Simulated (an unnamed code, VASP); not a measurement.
## LiBr in VASP and in the unnamed code

```xyz
4
Lattice="4.1261 0.0000 0.0000 -2.0631 3.5733 0.0000 0.0000 0.0000 6.7379" Properties=species:S:1:pos:R:3 pbc="T T T"
Li    0.0000    0.0000    0.0000
Li    0.0000    2.3822    3.3690
Br    0.0000    0.0000    2.5267
Br    0.0000    2.3822    5.8957
```

The cell was built by a generator and needn't be a form met in nature.

Alike in both runs: task relaxation of cell and atoms; functional PBE; k mesh 6 × 6 × 4; occupations gaussian, width 0.02 eV; no spin polarisation.

|  | VASP | unnamed code |
| --- | --- | --- |
| version | VASP 6.6.1 | unnamed code |
| potentials or method | VASP PAW PBE potentials, release 64 (Li_sv, Br) | scalar-relativistic, plane waves, PAW |
| plane-wave cutoff (eV) | 600 | 420 |
| valence electrons in the cell | 20 | 20 |

```tsv
	VASP	unnamed code	unnamed code less VASP
gap on the k mesh at the Fermi level, each at its own relaxed structure (eV)	4.92	4.91	-0.005
relaxed volume (Å³/atom)	25.61	25.68	+0.061
relaxed cell length with the largest relative difference (Å)	6.740	6.753	+0.0135
energy change over the relaxation (meV/atom)	-2	-2	-0.2
```

Caveats: the cutoff is under 1.25 times the usual one of these potentials, so pressure, stress and relaxed cells hold a basis-set (Pulay) error (VASP). As with any semilocal functional, this PBE gap is likely too small. A k mesh can miss the band edges.

How long it took:

- unnamed code: 19 s of wall time on 1 thread of an Arm Neoverse V1, started by `dft run input.yaml --threads 1 --pin off --max-ram 2560MiB --backend cpu --events-out ev --progress --plain --runs-dir out`.

Each time is that of a single run on a host shared with other jobs, which can slow it. The unnamed code's time covers its whole relaxation, of 5 steps. The unnamed code was a development build. These times show the scale of the cost.
